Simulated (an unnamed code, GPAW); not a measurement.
# 1,4-diethynylbenzene between two Al chains: relaxation, then transmission at several levels, part 2 of 4

Aim: the conductance of 1,4-diethynylbenzene between two Al chains after relaxation, and whether geometry, basis or functional moves it most.

GPAW 26.7.0 and the unnamed code; unnamed-code plane waves; relaxation of the junction with the lead ends held (the session's first sound run).

So far. Step 2 (Relaxing the atoms): The relaxation lowered the energy of the cell by 1.89 eV.

## Step 3: Plane-wave reference (PBE)

A plane-wave run comes first: its basis does not favour the atoms, so it serves as the reference for the orbital bases.

This step: unnamed-code plane waves; Landauer transmission by layers, zero bias (unnamed code).

input.yaml reads:

```yaml
crystal:
  lattice:
    - [10.8102056561, 0.0, 0.0]
    - [0.0, 9.0, 0.0]
    - [0.0, 0.0, 43.0806335337]
  atoms:
    - { symbol: Al, position: [0.5, 0.5, 0.0278547436] }
    - { symbol: Al, position: [0.5, 0.5, 0.0835642307] }
    - { symbol: Al, position: [0.5, 0.5, 0.1392737179] }
    - { symbol: Al, position: [0.5, 0.5, 0.194983205] }
    - { symbol: Al, position: [0.5, 0.5, 0.2506926921] }
    - { symbol: Al, position: [0.4024167275, 0.4604238845, 0.3060183825] }
    - { symbol: Al, position: [0.5173966514, 0.503211402, 0.3602013162] }
    - { symbol: C, position: [0.4926093289, 0.4872089806, 0.4047253018] }
    - { symbol: C, position: [0.4947710403, 0.4871997846, 0.4335123032] }
    - { symbol: C, position: [0.4963372164, 0.4864264018, 0.4666194653] }
    - { symbol: H, position: [0.6960913255, 0.4819497746, 0.4705857374] }
    - { symbol: H, position: [0.2970936825, 0.4908286442, 0.4719277973] }
    - { symbol: C, position: [0.6091214398, 0.4838457801, 0.4833614309] }
    - { symbol: C, position: [0.385398382, 0.4888169206, 0.4841127373] }
    - { symbol: C, position: [0.6108124407, 0.4834317532, 0.5156142472] }
    - { symbol: C, position: [0.3872126415, 0.4886957548, 0.5163695436] }
    - { symbol: H, position: [0.6989819444, 0.4811231487, 0.5278528891] }
    - { symbol: H, position: [0.3003489267, 0.4905828259, 0.5291895017] }
    - { symbol: C, position: [0.4999317731, 0.4860320856, 0.5331171809] }
    - { symbol: C, position: [0.5016840711, 0.4860049382, 0.566245385] }
    - { symbol: C, position: [0.5043677863, 0.4847410252, 0.5950291292] }
    - { symbol: Al, position: [0.4812112631, 0.5076695722, 0.6395004584] }
    - { symbol: Al, position: [0.5896036191, 0.4424296396, 0.6937272683] }
    - { symbol: Al, position: [0.5, 0.5, 0.7493073079] }
    - { symbol: Al, position: [0.5, 0.5, 0.805016795] }
    - { symbol: Al, position: [0.5, 0.5, 0.8607262821] }
    - { symbol: Al, position: [0.5, 0.5, 0.9164357693] }
    - { symbol: Al, position: [0.5, 0.5, 0.9721452564] }
kpoints:
  mp_grid: { grid: [1, 1, 2] }
hamiltonian:
  xc: pbe
scf:
  occupations: { method: fermi_dirac, width: 0.1 }
output:
  transmission:
    leads: [[0, 1]]
    e_range: [-2, 2]
    de: 0.025
    kmesh: [1, 1]
    reduced_basis: true
  write_potential: true
  write_density: true
  volumetric_format: npy
  elf: true
```

Launch:

```sh
dft run input.yaml --threads 4 --pin off --max-ram 8192MiB --backend cpu --events-out ev --progress --plain --runs-dir out
```

Numbers of over 12 decimals in the logs are rounded to 6 here.

The log of the run:

```text
[...]
Crystal: 28 atoms, lattice volume = 4191.395 Å³
Basis set: ecut = 420 eV, 81853 PW (Γ)
Bands: 71, of which v1, the nominal top of the filled ones, is band 43 counted from 1 (42 counted from 0)
Symmetry: 1 space group operations
[...]
k-points: 2
[...]
SCF iter   1: F=—  HF=-10067.733547 eV  |F-HF|=—  |Δ(HF+E_count)|=         —  Δρ=2.23e-3  dr2=1.48e0  ethr=1.77e-3  ⟨swp⟩=21.5  Hψ=1176  notcnv=0  defer=1
[...]
SCF iter  11: F=-10067.568830 eV  HF=-10067.568830 eV  |F-HF|=7.48e-9  |Δ(HF+E_count)|=   1.00e-7  Δρ=6.29e-7  dr2=3.88e-8  ethr=1.16e-10  ⟨swp⟩=17.5  Hψ=499  notcnv=0
SCF 1 converged in 11 iterations: F = -10067.568830 eV  dr2 = 3.88e-8
[...]
transmission: 54 of 324 steps passed
transmission: 108 of 324 steps passed
[...]
transmission: 324 of 324 steps passed
WARN: The output density's exchange-correlation potential varies sharply where the density is thin. Do not read a vacuum level from v_tot or v_xc, or from such a field of the output density. On a cell that repeats whose density bears no net charge and no dipole along the vacuum's axis use v_es (v_loc + v_h of the components); under efield.dipole_correction with no amplitude use v_es + v_field, which holds any externa [...]
SCF converged after 11 iterations
Free energy (F): -10067.568830 eV
[...]
Internal energy: -10066.932405 eV  (E = F + TS)
E sigma→0 (E₀):  -10067.250617 eV
Entropy (-TS):   -0.636424 eV (-22.729 meV/atom)
Fermi energy:    -3.120432 eV
[...]
--- Band table (eV) ---
  k-point 0: bands = [... 39 lower, -3.4594, -3.3439, -3.3085, -3.1786, -3.0829, -2.9379, -2.8851, -2.6970, ... 24 higher]
  k-point 1: bands = [... 39 lower, -3.4612, -3.3469, -3.3007, -3.1688, -3.1068, -2.9632, -2.8073, -2.6732, ... 24 higher]
--- Transmission ---
  basis      : 855 plane waves across, 54 finite elements along
  points     : 1, standing for a mesh of 1 x 1
  filling    : by the input's occupations and mesh, since the crystals that have channels conduct as metals do. If one of these is a semiconductor, that mesh has misplaced its level
  energies   : 161 from -2.000000 to 2.000000 eV about the Fermi level, 0.025000 eV apart; the leads are filled to 0.000000 eV, and channels, transmission and decay are at 0.000000 eV
  crystal 0  : Al1, at the sites [0, 1], period 2.4000 Å, over 24.00 Å; its Hamiltonian steps by up to 2.5 meV
    offset         : up to 0.0000 Å between an atom of the period and one for which it stands
    filled         : 14.6 meV over the level at which it is neutral
    channels       : 2.000000e0 a spin
    conductance    : 1.5928e14 S/m² at 300 K; may be off by some 0.0 % by where its bands' edges are placed, 0.0 % from the distance to neutral
  junction   : crystal 0 to crystal 0, 0.70 to 41.38 Å
    transmission   : 5.435405e-2 a spin
    error estimate : 1.602645e-5 a spin from the reduction of the transverse basis, at the most 8.693316e-4 at 0.925000 eV
    conductance    : 4.6250e12 S/m² at 300 K (4.6235e12 on every other energy)
    error estimate : 0.0 % from the energy spacing and 0.0 % from band edges of the leads and from resonances (wavevectors taken as independent; lower de), 0.0 % from the reduction of the transverse basis, 3.9 % from the steps of its leads' Hamiltonians or their offsets (lay more layers), 10.9 % from the distance to neutral
    resistance     : 2.0994e-1 Ω µm² beyond half of each lead's own
```

The job ended after 1.8 min (4 threads of Arm Neoverse V2, shared host; peak memory 4 GiB).

Numbers from this step:

```
free energy                                             : -10067.5688 eV
lead level                                              : 0 eV from the Fermi level
transmission at the Fermi level (one spin)              : 0.05435
open channels of the lead at the Fermi level (one spin) : 2
step of the potential along the lead                    : 2.5 meV
offset of the lead                                      : 0 Å
filling of the lead less its bulk value, in size        : 14.6 meV
conductance                                             : 0.05808 G₀
```

One spin. Transmission, zone mean against energy, zero at the Fermi level:

```tsv
energy (eV)	transmission, zone mean
-2.000	1.2e-5
-1.800	2.5e-6
-1.600	8.4e-6
-1.400	7.8e-6
-1.200	0
-1.000	0
-0.800	0
-0.600	0
-0.400	3.0e-5
-0.200	0.00855
0.000	0.0544
0.200	0.254
0.400	0.625
0.600	0.713
0.800	0.821
1.000	0.977
1.125	1.00
1.200	0.990
1.400	0.886
1.600	0.788
1.800	0.780
2.000	0.850
```

One spin. Table of open channels, zone mean by energy, zero at the Fermi level:

```tsv
energy (eV)	open channels, zone mean
-2.000	1
-1.900	1
-1.800	1
-1.700	1
-1.600	1
-1.500	1
-1.400	1
-1.300	1
-1.200	0
-1.100	0
-1.000	0
-0.900	0
-0.800	0
-0.700	0
-0.600	0
-0.500	0
-0.400	1
-0.300	2
-0.200	2
-0.100	2
0.000	2
0.100	2
0.200	2
0.300	2
0.400	2
0.500	2
0.600	2
0.700	2
0.800	2
0.900	2
1.000	3
1.100	3
1.200	3
1.300	3
1.400	3
1.500	3
1.600	3
1.700	3
1.800	3
1.900	3
2.000	3
```

Crystal 0, spin -, k parallel (0, 0); distinct values, listed up to 1.5 1/Å. The Im kz of the slowest decaying states by energy, zero at the Fermi level:

```tsv
energy (eV)	decay 1 (Å⁻¹)	decay 2 (Å⁻¹)	decay 3 (Å⁻¹)	decay 4 (Å⁻¹)
-2.000	0.670	0.673	1.16	1.26
-1.800	0.627	0.630	1.14	1.24
-1.600	0.580	0.583	1.11	1.22
-1.400	0.530	0.533	1.09	1.20
-1.200	0.0359	0.474	0.477	1.07
-1.000	0.0788	0.410	0.414	1.04
-0.800	0.0997	0.334	0.339	1.02
-0.600	0.112	0.236	0.242	0.990
-0.400	0.0500	0.119	0.963	1.08
-0.200	0.121	0.936	1.06	1.13
0.000	0.119	0.907	1.03	1.11
0.200	0.112	0.878	1.01	1.08
0.400	0.101	0.848	0.982	1.06
0.600	0.0834	0.816	0.955	1.03
0.800	0.0530	0.783	0.927	1.01
1.000	0.749	0.898	0.979	1.01
1.200	0.712	0.868	0.951	0.983
1.400	0.674	0.837	0.923	0.955
1.600	0.634	0.805	0.894	0.927
1.800	0.591	0.772	0.865	0.898
2.000	0.544	0.737	0.834	0.868
```

Crystal 0, spin -, k parallel (0, 0). The Re kz of states that move upwards by energy, zero at the Fermi level:

```tsv
energy (eV)	channel 1 (Å⁻¹)	channel 2 (Å⁻¹)	channel 3 (Å⁻¹)
-2.000	1.13	-	-
-1.900	1.15	-	-
-1.800	1.16	-	-
-1.700	1.18	-	-
-1.600	1.20	-	-
-1.500	1.22	-	-
-1.400	1.24	-	-
-1.300	1.27	-	-
-1.200	-	-	-
-1.100	-	-	-
-1.000	-	-	-
-0.900	-	-	-
-0.800	-	-	-
-0.700	-	-	-
-0.600	-	-	-
-0.500	-	-	-
-0.400	0.0261	-	-
-0.300	0.160	0.170	-
-0.200	0.232	0.239	-
-0.100	0.286	0.292	-
0.000	0.332	0.336	-
0.100	0.372	0.376	-
0.200	0.408	0.412	-
0.300	0.441	0.444	-
0.400	0.472	0.475	-
0.500	0.501	0.504	-
0.600	0.528	0.531	-
0.700	0.554	0.557	-
0.800	0.579	0.582	-
0.900	0.603	0.605	-
1.000	-1.26	0.626	0.628
1.100	-1.24	0.648	0.650
1.200	-1.22	0.669	0.671
1.300	-1.20	0.690	0.692
1.400	-1.19	0.710	0.712
1.500	-1.17	0.730	0.732
1.600	-1.16	0.749	0.751
1.700	-1.15	0.767	0.769
1.800	-1.14	0.786	0.787
1.900	-1.12	0.803	0.805
2.000	-1.11	0.821	0.822
```

The electrostatic potential energy of an electron (with the applied field's), less the Fermi level, planar mean oscillates, so the rows of the table below give means over windows of 2.39 Å about each position, cut where the curve ends. Its first 14 maxima inside the range that stand out by 2 % of the span (Å: eV): 2.4: 3.91, 4.8: 3.90, 7.2: 3.90, 9.6: 3.81, 12.0: 3.74, 14.4: 3.63, 16.8: 3.67, 18.1: 3.70, 19.3: 3.51, 21.5: 3.21, 23.8: 3.51, 25.0: 3.71, 26.3: 3.67, 28.7: 3.63. Its first 14 minima: 1.2: 3.24, 3.6: 3.24, 6.0: 3.24, 8.4: 3.21, 10.8: 3.11, 13.2: 3.12, 15.6: 2.91, 17.4: 3.16, 18.7: 3.05, 20.6: 1.79, 22.4: 1.79, 24.4: 3.05, 25.7: 3.17, 27.4: 2.91.

The electrostatic potential energy of an electron (with the applied field's), less the Fermi level, planar mean by z; means over each step:

```tsv
z (Å)	electrostatic potential energy of an electron (with the applied field's), less the Fermi level, planar mean (eV)
1.20	3.53
3.58	3.52
5.97	3.52
8.36	3.49
10.75	3.39
13.14	3.36
15.53	3.22
17.92	3.37
20.31	2.58
22.70	2.57
25.09	3.36
27.48	3.22
29.87	3.35
32.26	3.39
34.65	3.48
37.04	3.52
39.43	3.52
41.82	3.51
```

The valence density, planar mean oscillates, so the rows of the table below give means over windows of 1 Å about each position, cut where the curve ends. Its first 14 maxima inside the range that stand out by 2 % of the span (Å: e/Å³): 2.4: 0.0147, 4.6: 0.0147, 7.0: 0.0147, 9.4: 0.0146, 11.7: 0.0142, 14.7: 0.0151, 18.2: 0.0364, 20.5: 0.100, 22.6: 0.100, 24.8: 0.0365, 28.4: 0.0150, 31.4: 0.0141, 33.7: 0.0146, 36.1: 0.0147. Its first 14 minima: 1.2: 0.0105, 3.6: 0.0105, 6.0: 0.0106, 8.4: 0.0107, 10.8: 0.0106, 13.2: 0.0117, 15.9: 0.00894, 19.3: 0.0269, 21.5: 0.0549, 23.8: 0.0269, 27.2: 0.00896, 29.9: 0.0117, 32.3: 0.0106, 34.7: 0.0107.

Table of valence density, planar mean by z; means over each step:

```tsv
z (Å)	valence density, planar mean (e/Å³)
0	0.0144
1	0.0115
2	0.0137
3	0.0129
4	0.0121
5	0.0142
6	0.0113
7	0.0143
8	0.0122
9	0.0131
10	0.0133
11	0.0117
12	0.0140
13	0.0123
14	0.0140
15	0.0132
16	0.0107
17	0.0262
18	0.0355
19	0.0296
20	0.0622
21	0.0749
22	0.0719
23	0.0670
24	0.0293
25	0.0355
26	0.0275
27	0.0111
28	0.0129
29	0.0142
30	0.0122
31	0.0139
32	0.0119
33	0.0130
34	0.0134
35	0.0119
36	0.0144
37	0.0113
38	0.0140
39	0.0124
40	0.0125
41	0.0139
42	0.0113
```

ELF in the ca plane at fractional y = 0.481, with atoms of Al and C and H within 0.2 Å of it. It is the smooth field of the valence electrons, not physical close to the nuclei.

Ten even steps from '0' (0.00 × 1e-1) to '9' (9.98 × 1e-1), each cell a mean:
```
00000000000000000000000000000000000000000000
00000000000000000000000000000000000000000000
00000000000000000000000000000000000000000000
00000000000000001121000000000013420000034310
00000000000000012444200000000048873000489840
00000000110000125676410000000169997101899961
11111112222100147888630000000169998303999960
33333334554211258999741001100038998545899830
55555567776421369999842223442004774585377300
56787767888631369998644566675312652585266213
25898634798742379963138876886665797555787566
32899332499864579942239952772586255202551596
23899422699962589983159953773586366312674586
46888634899822279996247877886654786565587445
67776435788725379875214666665201551486145201
55553223568876799864101233431004886576688610
33321111357899999863000011100039999524899960
11110000146899998752000000000059999402899971
00000000125789988642000000000059997100599971
00000000013577776531000000000026873000157730
00000000001345554320000000000002320000012210
00000000000122332100000000000000000000000000
00000000000000100000000000000000000000000000
00000000000000000000000000000000000000000000
```
Columns run along c (16.0 Å, from fractional 0.20 to 0.57 of the cell), rows up along a (10.8 Å). Atoms in or near the plane, at fractional coordinates: Al at (0.25, 0.50), Al at (0.31, 0.40), Al at (0.36, 0.52), C at (0.40, 0.49), C at (0.43, 0.49), C at (0.47, 0.50), H at (0.47, 0.70), H at (0.47, 0.30), C at (0.48, 0.61), C at (0.48, 0.39), C at (0.52, 0.61), C at (0.52, 0.39), H at (0.53, 0.70), H at (0.53, 0.30) and more.

Electrostatic potential energy in the ca plane at fractional y = 0.481, with atoms of Al and C and H within 0.2 Å of it. With pseudopotentials it is smooth inside the atoms' cores, unlike the true potential.

Values in eV, 13 rows by 16 columns, each cell a mean:
```
  1   1   1   1   1   1   1   1   1   1   1   1   1   1   1   1
  1   1   1   1   1   0   0   0   0   1   1   1   1   1   1   1
  1   1   1   1   1   0   0   0  -1   0   1   1   1   1   1   1
  1   0   1   1   0 -10 -12  -2 -20  -1   1   1   1   1   0  -2
 -2  -4   0   1   0  -7 -39 -29 -27  -1   1   1   0  -1  -4 -17
-11 -18  -8 -10 -13 -14 -37 -26 -31 -12 -15 -17  -6 -12  -8 -19
-14 -17 -24 -45 -50 -41 -26  -6 -44 -36 -43 -46 -15 -17  -8  -8
 -5  -8  -4  -8  -9 -10 -42 -32 -31  -6  -5  -5  -9 -16  -3   0
 -1   0   1   1   1  -6 -34 -21 -28  -1   1   1  -1  -2   0   1
  1   1   1   1   1  -6 -10  -1 -12  -1   1   1   0   0   1   1
  1   1   1   1   1   0   0   0   0   0   1   1   1   1   1   1
  1   1   1   1   1   0   0   0   0   1   1   1   1   1   1   1
  1   1   1   1   1   1   1   1   1   1   1   1   1   1   1   1
```
Columns run along c (16.0 Å, from fractional 0.34 to 0.71 of the cell; values clipped at the 3rd and 97th percentile), rows up along a (10.8 Å). Atoms in or near the plane, at fractional coordinates: Al at (0.36, 0.52), C at (0.40, 0.49), C at (0.43, 0.49), C at (0.47, 0.50), H at (0.47, 0.70), H at (0.47, 0.30), C at (0.48, 0.61), C at (0.48, 0.39), C at (0.52, 0.61), C at (0.52, 0.39), H at (0.53, 0.70), H at (0.53, 0.30), C at (0.53, 0.50), C at (0.57, 0.50) and more.

Valence density in the ca plane at fractional y = 0.481, with atoms of Al and C and H within 0.2 Å of it. It is the smooth field of the valence electrons, not physical close to the nuclei.

Values in e/Å³, 13 rows by 16 columns, each cell a mean:
```
0.0 0.0 0.0 0.0 0.0 0.0 0.0 0.0 0.0 0.0 0.0 0.0 0.0 0.0 0.0 0.0
0.0 0.0 0.0 0.0 0.0 0.0 0.0 0.0 0.0 0.0 0.0 0.0 0.0 0.0 0.0 0.0
0.0 0.0 0.0 0.0 0.0 0.0 0.0 0.0 0.0 0.0 0.0 0.0 0.0 0.0 0.0 0.0
0.0 0.5 0.4 0.3 0.6 0.0 0.0 0.0 0.0 0.0 0.0 0.1 0.0 0.0 0.0 0.0
0.0 0.7 1.6 1.5 1.0 0.1 0.1 0.0 0.0 0.1 0.1 0.2 0.1 0.1 0.0 0.1
0.6 1.0 1.5 1.4 1.3 0.6 0.8 0.7 0.2 0.2 0.2 0.1 0.3 0.2 0.2 0.2
1.7 1.8 0.8 0.6 1.8 1.6 2.0 1.4 0.3 0.2 0.2 0.1 0.2 0.1 0.2 0.3
0.4 0.9 1.7 1.6 1.2 0.3 0.4 0.3 0.2 0.2 0.1 0.0 0.1 0.1 0.2 0.2
0.0 0.7 1.4 1.2 1.1 0.0 0.0 0.0 0.0 0.1 0.0 0.0 0.0 0.0 0.0 0.0
0.0 0.3 0.3 0.1 0.4 0.0 0.0 0.0 0.0 0.0 0.0 0.0 0.0 0.0 0.0 0.0
0.0 0.0 0.0 0.0 0.0 0.0 0.0 0.0 0.0 0.0 0.0 0.0 0.0 0.0 0.0 0.0
0.0 0.0 0.0 0.0 0.0 0.0 0.0 0.0 0.0 0.0 0.0 0.0 0.0 0.0 0.0 0.0
0.0 0.0 0.0 0.0 0.0 0.0 0.0 0.0 0.0 0.0 0.0 0.0 0.0 0.0 0.0 0.0
```
Columns run along c (16.0 Å, from fractional 0.43 to 0.80 of the cell), rows up along a (10.8 Å). Atoms in or near the plane, at fractional coordinates: C at (0.43, 0.49), C at (0.47, 0.50), H at (0.47, 0.70), H at (0.47, 0.30), C at (0.48, 0.61), C at (0.48, 0.39), C at (0.52, 0.61), C at (0.52, 0.39), H at (0.53, 0.70), H at (0.53, 0.30), C at (0.53, 0.50), C at (0.57, 0.50), C at (0.60, 0.50), Al at (0.75, 0.50).

The largest of the program's own error estimates on the conductance is 11 %. T at the Fermi level is 0.0544 of 2 open channels a spin.

[end of part 2 of 4]

[Logs are printed without paths, hosts, clocks, repeated set-up lines and the standing remarks that a program may print on its own settings, such as how far it seeks lower states.]

[Hosts, paths, dates, database ids (printed as entryN), source tags and the programs' standing remarks are cut or masked in the printed files.]
